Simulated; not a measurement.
Level of theory: DFT PBE, scalar-relativistic, plane waves, PAW. Settings: cutoff 420 eV, Γ-centred meshes spaced at most about 0.3 Å⁻¹, and about 0.25 Å⁻¹ or finer for metals (2π included), Gaussian smearing. No spin polarisation.

Each guess is relaxed in cell and atoms at zero pressure, on a coarse mesh first where it starts far from rest and then on a converged one. The steps can't lower the symmetry of the start, but it can rise. Energies are static (0 K, no zero-point motion).

Two unrelaxed guesses for Sr₃CuH₂:

Guess 1.

```
CELL_PARAMETERS angstrom
6.08329 0.00000 0.00000
-3.04165 5.26828 0.00000
0.00000 0.00000 3.50383
ATOMIC_POSITIONS crystal
Sr 0.50000 0.00000 0.50000
Sr 0.50000 0.50000 0.50000
Sr 0.00000 0.50000 0.50000
Cu 0.00000 0.00000 0.00000
H 0.33333 0.66667 0.00000
H 0.66667 0.33333 0.00000
```

Guess 2.

```
CELL_PARAMETERS angstrom
6.29399 0.00000 0.00000
-3.14700 5.45076 0.00000
0.00000 0.00000 4.03149
ATOMIC_POSITIONS crystal
Sr 0.50000 0.00000 0.00000
Sr 0.00000 0.50000 0.00000
Sr 0.50000 0.50000 0.00000
Cu 0.00000 0.00000 0.00000
H 0.33333 0.66667 0.50000
H 0.66667 0.33333 0.50000
```

Question: Where do they end, and which end is lower?

Answer: Guess 1 ends lower, by 23 meV/atom. Guess 1: P6/mmm at 18.7 Å³/atom → P6/mmm at 23.9 Å³/atom; Guess 2: P6/mmm at 23.1 Å³/atom → P6/mmm at 25.6 Å³/atom. Counting H atoms around Cu and Sr (those within 1.25 times the shortest such distance or 1.15 times the sum of covalent radii; the shortest distance is added where it is long for a bond), the end of guess 1 has Sr 4, Cu 6 from 4.0 Å and the end of guess 2 has Sr 4, Cu 12 from 4.4 Å. End of guess 1. Conventional cell: a = 6.971 Å, c = 3.413 Å. Sr has 4 H at 2.64 Å, 6 Sr at 3.41–3.49 Å and 4 Cu at 3.88 Å; around Cu lie 2 Cu at 3.41 Å and 12 Sr at 3.88 Å; H has 6 Sr at 2.64 Å. End of guess 2. Conventional cell: a = 7.050 Å, c = 3.571 Å. Sr is surrounded by 4 H at 2.71 Å, 6 Sr at 3.53–3.57 Å and 2 Cu at 3.53 Å; Cu has 6 Sr at 3.53 Å and 2 Cu at 3.57 Å; around H lie 6 Sr at 2.71 Å.

Ends held by symmetry can be saddle points. Neither end is the lowest form computed: that has space group P-62m (No. 189) and lies 104 meV/atom below the better end. Even the lowest of the cells shown lies +0.13 eV/atom against the elements. The k mesh leaves some 4 meV/atom of noise in the energy of each metallic cell. With hydrogen, zero-point motion can shift such differences by 10 meV/atom or more. Some types were kept out of the candidates beforehand, so the set may lack a known form.
